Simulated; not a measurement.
## CuO: frozen-core PAW against all-electron methods

```yaml
crystal:
  lattice:
    - [2.63683, 0.00000, 0.00000]
    - [0.00000, 2.63683, 0.00000]
    - [0.00000, 0.00000, 2.63683]
  atoms:
    - { symbol: Cu, position: [0.00000, 0.00000, 0.00000] }
    - { symbol: O, position: [0.50000, 0.50000, 0.50000] }
```

Atoms are numbered in the order listed.

The conventional cell has a = 2.637 Å, b = 2.637 Å, c = 2.637 Å, α = 90.00°, β = 90.00°, γ = 90.00°. Cu (atom 1) has 8 O at 2.28 Å as nearest neighbours. O (atom 2) is surrounded by 8 Cu at 2.28 Å.

The structure comes from a relaxation in the same program, started in the CsCl type, and has space group Pm-3m. Whether it is a known phase or the ground state wasn't checked.

All numbers are computed: DFT, LDA, PAW with the program's default frozen-core files, scalar-relativistic; DFT, LDA, all-electron LAPW, scalar-relativistic.

For PAW: a Γ-centred 12×12×12 k mesh, Fermi–Dirac smearing of 0.08 eV, cutoff 420 eV, no spin polarisation; the PAW files were made with PBE, and the program remakes their frozen cores for this functional. LAPW targets a basis error of 0.25 meV/atom. The runs share mesh, smearing and spin set-up. Plane-wave (PAW) pressures include the program's estimate of the Pulay term.

Stress and pressure are positive in compression.

Levels count from the Fermi level.

```
                      quantity     PAW    LAPW
                pressure (GPa)  -16.64  -16.70
highest filled level at R (eV)  -1.104  -1.106
  lowest empty level at R (eV)   0.304   0.304
highest filled level at Γ (eV)  -1.593  -1.594
  lowest empty level at Γ (eV)   0.656   0.659
```

Cost: of two timed runs behind this (inputs of 2 atoms), the shorter needed 3 s of wall time and the longer 18 s, on one thread of Arm Neoverse V2. Launch command: `dft run input.yaml --threads 1 --pin off --max-ram 2048MiB --backend cpu --events-out ev --progress --plain --runs-dir out`. The hosts were shared, so the times are rough. The program was a development build.
